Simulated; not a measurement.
Theory: DFT PBE, scalar-relativistic, plane waves, PAW. All cells share a 420 eV cutoff and Γ-centred k meshes spaced at most about 0.3 Å⁻¹ (about 0.25 or finer for metals, 2π included). No spin polarisation.

Each guess is relaxed in cell and atoms at zero pressure, on a coarse mesh first where it starts far from rest and then on a converged one. The steps can't lower the symmetry of the start, but it can rise. Energies are static (0 K, no zero-point motion).

Two unrelaxed guesses for Hf₂PbO₃:

A.

```cif
data_structure
_symmetry_space_group_name_H-M 'P-3m1'
_symmetry_Int_Tables_number 164
_cell_length_a 4.2896
_cell_length_b 4.2896
_cell_length_c 6.8552
_cell_angle_alpha 90.000
_cell_angle_beta 90.000
_cell_angle_gamma 120.000
_cell_volume 109.24
loop_
_atom_site_label
_atom_site_type_symbol
_atom_site_symmetry_multiplicity
_atom_site_Wyckoff_symbol
_atom_site_fract_x
_atom_site_fract_y
_atom_site_fract_z
_atom_site_occupancy
Hf1 Hf 2 d 0.33333 0.66667 0.25328 1
Pb1 Pb 1 a 0.00000 0.00000 0.00000 1
O1 O 2 d 0.33333 0.66667 0.64700 1
O2 O 1 b 0.00000 0.00000 0.50000 1
```

B.

```cif
data_structure
_symmetry_space_group_name_H-M 'P6/mmm'
_symmetry_Int_Tables_number 191
_cell_length_a 5.1435
_cell_length_b 5.1435
_cell_length_c 4.1786
_cell_angle_alpha 90.000
_cell_angle_beta 90.000
_cell_angle_gamma 120.000
_cell_volume 95.74
loop_
_atom_site_label
_atom_site_type_symbol
_atom_site_symmetry_multiplicity
_atom_site_Wyckoff_symbol
_atom_site_fract_x
_atom_site_fract_y
_atom_site_fract_z
_atom_site_occupancy
Hf1 Hf 2 c 0.33333 0.66667 0.00000 1
Pb1 Pb 1 a 0.00000 0.00000 0.00000 1
O1 O 3 g 0.50000 0.00000 0.50000 1
```

Task: Do they relax into the same structure? If not, which is lower?

Result: No. A ends lower, by 74 meV/atom. A: P-3m1 at 18.2 Å³/atom → P-3m1 at 15.1 Å³/atom; B: P6/mmm at 16.0 Å³/atom → P6/mmm at 13.9 Å³/atom. Counting O atoms around Hf and Pb (those within 1.25 times the shortest such distance or 1.15 times the sum of covalent radii; a plus sign parts nearer from farther groups; the shortest distance is added where it is long for a bond), the end of A has Hf 3+3, Pb 6+2 from 3.4 Å and the end of B has Hf 6, Pb 12 from 3.2 Å. End of A. Conventional cell: a = 3.560 Å, c = 8.242 Å. Hf has 3 O at 2.06 Å, 3 O at 2.47 Å, 1 O at 2.82 Å, 9 Hf at 3.42–3.56 Å and 3 Pb at 3.43 Å; Pb is surrounded by 6 O at 3.37 Å, 6 Hf at 3.43 Å and 6 Pb at 3.56 Å; O on a site of symmetry 3m is surrounded by 3 Hf at 2.06 Å, 3 O at 2.52 Å, 1 Hf at 2.82 Å and 3 Pb at 3.37 Å; 1 more site not described. End of B. Conventional cell: a = 5.585 Å, c = 3.081 Å. Hf is surrounded by 6 O at 2.23 Å, 5 Hf at 3.08–3.22 Å and 3 Pb at 3.22 Å; Pb is surrounded by 2 Pb at 3.08 Å, 12 O at 3.19 Å and 6 Hf at 3.22 Å; O is surrounded by 4 Hf at 2.23 Å, 4 O at 2.79 Å, 2 O at 3.08 Å and 4 Pb at 3.19 Å.

Ends held by symmetry can be saddle points. These runs have no spin–orbit coupling, which can matter for Hf and Pb.
